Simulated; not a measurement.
Ba2In2SbH3: from a guess to a relaxed structure

Theory: DFT PBE, scalar-relativistic, plane waves, PAW. Cutoff 420 eV, Gaussian smearing, Γ-centred meshes. Cell and atoms relax first on a coarse mesh, the cell is then made exact in the group found at 0.06 to 0.08 Å, and last on a converged mesh; the steps can't lower the symmetry of their start. No spin polarisation.

The cell of Ba2In2SbH3 is invented: random cell by space group and Wyckoff sites (P3m1, No. 156). Its size is a rough estimate.

```yaml
crystal:
  lattice:
    - [6.06527, 0.00000, 0.00000]
    - [-3.03264, 5.25268, 0.00000]
    - [0.00000, 0.00000, 6.81561]
  atoms:
    - { symbol: Ba, position: [0.66667, 0.33333, 0.16333] }
    - { symbol: Ba, position: [0.33333, 0.66667, 0.02822] }
    - { symbol: In, position: [0.00000, 0.00000, 0.50735] }
    - { symbol: In, position: [0.66667, 0.33333, 0.50563] }
    - { symbol: Sb, position: [0.33333, 0.66667, 0.58298] }
    - { symbol: H, position: [0.54664, 0.45336, 0.67850] }
    - { symbol: H, position: [0.54664, 0.09328, 0.67850] }
    - { symbol: H, position: [0.90672, 0.45336, 0.67850] }
```

Formation energies are uncorrected and refer to the elements' standard structures at the same level (H₂ as a molecule).

Question: What does it relax into?

Answer: The symmetry stays P3m1 (No. 156). The volume per atom grows by 9.6 %, from 27.1 to 29.8 Å³. The shortest distance goes from 1.73 Å (In–H) to 1.90 Å (In–H). The end is written in a standard setting, so origin, axes and order of atoms can differ from the start's. Conventional cell: a = 6.137 Å, c = 7.296 Å. Ba on its first site is surrounded by 3 H at 2.63 Å, 1 In at 3.54 Å, 3 Sb at 3.58 Å, 1 In at 3.76 Å and 3 In at 3.99 Å; around Ba on its second site lie 3 H at 2.42 Å, 1 Sb at 3.49 Å, 3 In at 3.55 Å, 1 Sb at 3.81 Å and 3 In at 4.13 Å; In on its first site is surrounded by 3 Sb at 3.80 Å, 6 Ba at 3.99–4.13 Å and 3 In at 4.03 Å; Sb has 3 H at 3.46 Å, 4 Ba at 3.49–3.58 Å, 3 In at 3.80 Å and 1 Ba at 3.81 Å; H has 1 In at 1.90 Å, 2 H at 2.40 Å, 1 Ba at 2.42 Å, 1 Ba at 2.63 Å and 1 Sb at 3.46 Å; 1 more site not described.

```cif
data_structure
_symmetry_space_group_name_H-M 'P3m1'
_symmetry_Int_Tables_number 156
_cell_length_a 6.1372
_cell_length_b 6.1372
_cell_length_c 7.2963
_cell_angle_alpha 90.000
_cell_angle_beta 90.000
_cell_angle_gamma 120.000
_cell_volume 238.00
loop_
_atom_site_label
_atom_site_type_symbol
_atom_site_symmetry_multiplicity
_atom_site_Wyckoff_symbol
_atom_site_fract_x
_atom_site_fract_y
_atom_site_fract_z
_atom_site_occupancy
Ba1 Ba 1 c 0.66667 0.33333 0.17057 1
Ba2 Ba 1 b 0.33333 0.66667 0.71382 1
In1 In 1 a 0.00000 0.00000 0.42303 1
In2 In 1 c 0.66667 0.33333 0.68596 1
Sb1 Sb 1 b 0.33333 0.66667 0.23604 1
H1 H 3 d 0.53626 0.46374 0.86452 1
```

Question: How does it come out in energy, and is it a metal?

Answer:

* Formation energy: −0.259 eV/atom
* Gap on the 6×6×6 mesh of the 8-atom cell: 0.23 eV

The last run used Gaussian smearing of 0.01 eV. Spin–orbit coupling, which can matter for Sb, is left out. Kohn–Sham gaps at this level usually fall short of measured ones. The missing spin–orbit coupling can work the other way here. With hydrogen, zero-point motion can shift formation energies by some tens of meV/atom. Small gaps are read on the mesh alone, and bands can cross between its points. A structure relaxed within its symmetry needn't be a true minimum. Another cell of the same search, in R-3m, lies 126 meV/atom lower, so this cell isn't the stable form at this level.

Timing: 4 of the runs behind this (PBE cell relaxation; inputs of 8 atoms) took 56 s to 9.2 min of wall time each, on one thread of Arm Neoverse V1. Launch command: `dft run input.yaml --threads 1 --pin off --max-ram 2560MiB --backend cpu --events-out ev --progress --plain --runs-dir out`. The hosts were shared, and the program was a development build.
